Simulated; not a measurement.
## BiB₂N (ordering on zincblende): the band gap by level of theory

All numbers come from an electronic-structure code. Non-magnetic throughout. Whether this structure exists isn't addressed.

The cell is an ordered 4-atom cell of BiB₂N on the zincblende lattice (R3m); cell and atoms were relaxed with r2SCAN. The symmetry is R3m (No. 160, trigonal); conventional cell a = 3.362 Å, c = 16.461 Å, 13.43 Å³ an atom. N has 4 B at 1.50–2.00 Å; Bi has 4 B at 2.26–2.37 Å and 6 Bi at 3.36 Å; B has 3 N at 2.00 Å and 1 Bi at 2.37 Å; B has 1 N at 1.50 Å and 3 Bi at 2.26 Å.

Relaxed lattice by functional, symmetry kept:
```csv
functional,k mesh,a (Å),c (Å),volume (Å³/atom)
PBE,8×8×8,3.368,16.591,13.58
r2SCAN,8×8×8,3.362,16.461,13.43
```

Gaps on the r2SCAN cell, each the least over its mesh and the special points:
```
  level  k mesh             gap (eV)  kind  edges  least direct gap (eV)       rough cost
    PBE   8×8×8  none (overlap 1.42)     –      –                      –   8 core-seconds
PBE+SOC   8×8×8  none (overlap 0.99)     –      –                      –  40 core-seconds
 r2SCAN   8×8×8  none (overlap 1.50)     –      –                      –  18 core-seconds
```
All runs use a smearing of 0.02 eV.
Wave cutoffs: 420 eV, 500 eV (r2SCAN).
Costs come from shared machines and give only the order; PBE's includes the band path.

r2SCAN gives no gap: the lowest nominally empty band dips 1.50 eV below the top of the last filled one (its bottom at F, the top at Γ), so the cell is a metal or semimetal at this level. PBE+SOC gives no gap: the lowest nominally empty band dips 0.99 eV below the top of the last filled one (its bottom at F, the top at Γ), so the cell is a metal or semimetal at this level.

No level opens a gap, but no hybrid is among them, and semilocal functionals can close a real gap.

Only the levels marked +SOC include spin-orbit coupling.
